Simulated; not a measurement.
Level of theory: DFT PBE, scalar-relativistic, plane waves, PAW. Cutoff 420 eV, Γ-centred meshes of about 0.25 Å⁻¹ or finer for metals and 0.3 Å⁻¹ for insulators (2π included), Gaussian smearing. No spin polarisation.

These are static total energies at zero pressure.

Compare these two cells of WBr₄Cl₂, each relaxed at this level.

A.

```
W Br Cl
1.0
     5.35777   -6.18828    0.00000
     5.35777    6.18828    0.00000
     0.00000    0.00000    3.57645
W Br Cl
1 4 2
Direct
  0.00000 0.00000 0.00000
  0.17347 0.17347 0.50000
  0.19723 0.80277 0.00000
  0.82653 0.82653 0.50000
  0.80277 0.19723 0.00000
  0.00000 0.50000 0.00000
  0.50000 0.00000 0.00000
```

B.

```
W Br Cl
1.0
     6.17468   -6.56587    0.00000
     6.17468    6.56587    0.00000
     0.00000    0.00000    3.30941
W Br Cl
1 4 2
Direct
  0.00000 0.00000 0.00000
  0.81702 0.18298 0.00000
  0.15825 0.15825 0.50000
  0.84175 0.84175 0.50000
  0.18298 0.81702 0.00000
  0.50000 0.00000 0.50000
  0.00000 0.50000 0.50000
```

Question: Which is lower in energy, and by how much?

Answer: A is lower, by 25 meV/atom. A has space group Cmmm (No. 65), 33.9 Å³/atom and no gap on its mesh; B has space group Cmmm (No. 65), 38.3 Å³/atom and no gap. In A, W has 6 Br at 2.44–2.58 Å; Br on a site of symmetry 2mm has 2 W at 2.58 Å; Cl has 2 Br at 2.76 Å; 1 more site not described. In B, W is surrounded by 2 Br at 2.40 Å and 4 Br at 2.56 Å; Br on a site of symmetry m2m is surrounded by 1 W at 2.40 Å, 2 Br at 3.31 Å, 4 Br at 3.51 Å and 4 Cl at 3.61 Å; around Cl lie 2 Cl at 3.31 Å and 6 Br at 3.47–3.61 Å (long contacts); 1 more site not described. Both come from trial cells of a structure search, whose lowest cell (P1, 38.0 Å³/atom) lies 0.45 eV/atom below the lower of the two.

The k mesh leaves some 4 meV/atom of noise in the energy of each metallic cell. Weakly bound directions are ill-defined at this level, which has no dispersion term (Cmmm at 38.3 Å³/atom), and this can change margins and order among such cells. These runs have no spin–orbit coupling, which can matter for W. A magnetic state wasn't ruled out in cells without spin, among them Cmmm at 33.9 Å³/atom, Cmmm at 38.3 Å³/atom. Cells relaxed within their symmetry can be saddle points. Some candidate types were left out of the draw beforehand, so a known form may be missing.

Run times: 3 of the runs behind this (PBE cell relaxation; inputs of 7 atoms) took 58 s to 2 min of wall time each, on 1 to 4 threads of Arm Neoverse V1. Launch command of the longest: `dft run input.yaml --threads 1 --pin off --max-ram 2560MiB --backend cpu --events-out ev --progress --plain --runs-dir out`. The hosts were shared, so the times are rough. The program was a development build.
